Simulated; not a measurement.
The system is CoP.

```
CELL_PARAMETERS angstrom
2.73911 0.00000 0.00000
0.00000 2.73911 0.00000
0.00000 0.00000 2.96042
ATOMIC_POSITIONS crystal
Co 0.00000 0.00000 0.00000
P 0.50000 0.50000 0.50000
```

The cell was built by a generator and needn't be a form met in nature.

Base run:

* Program: an electronic-structure code
* Functional: r2SCAN
* Potentials or basis: built-in PAW
* Cutoff: 500 eV
* Density cutoff: 2000 eV
* k mesh: 10 × 10 × 9
* Occupations: fermi-dirac, width 0.05 eV
* Spin: collinear spin, ferromagnetic start
* Starting moments: [2.0, 0.0] μB
* Hubbard terms: Co d U = 4 eV

Its results: band gap on the k mesh none (metal or under the smearing width); pressure 10.1 GPa; net moment 1.36 μB per cell; site moments Co +1.47; P +0.04 μB.

Problem. After a change of settings the same cell gave: band gap on the k mesh none (metal or under the smearing width); pressure 43.8 GPa; net moment 1.76 μB per cell; site moments Co +1.80; P -0.00 μB. Which change was it?
A. hubbard terms from Co d U = 4 eV to none; hubbard projectors from ortho-atomic (the default) to none
B. functional from r2SCAN to PBE; cutoff from 500 eV to 420 eV; density cutoff from 2000 eV to 1680 eV; hubbard terms from Co d U = 4 eV to none; hubbard projectors from ortho-atomic (the default) to none
C. hubbard terms from Co d U = 4 eV to Co d U = 6 eV
D. hubbard terms from Co d U = 4 eV to Co d U = 5 eV

Solution. C.

Caveats: the magnetic or orbital state may not be the lowest; a cell with one magnetic atom can't hold antiferromagnetic order, which such compounds often take; the PAW data sets come from PBE, with cores solved anew for the run's functional, which leaves a small shift of forces and pressure; the U is typed as a test and isn't derived for this compound; the pressure on the cell as given is tens of GPa (some runs).

Not every run made on this cell is shown here.

Time and hardware: 8 timed runs behind this (inputs of 2 atoms) took 6.2 s to 2.7 min of wall time each (median 22 s), on 1 to 2 threads of Arm Neoverse V1 or Intel Xeon at 2.3 GHz. Of these: PBE single point, 6.2 s on one thread. Launch command of the longest: `dft run input.yaml --threads 2 --pin off --max-ram 5632MiB --backend cpu --events-out ev --progress --plain --runs-dir out`. The hosts were shared, so the times are rough. The program was a development build.
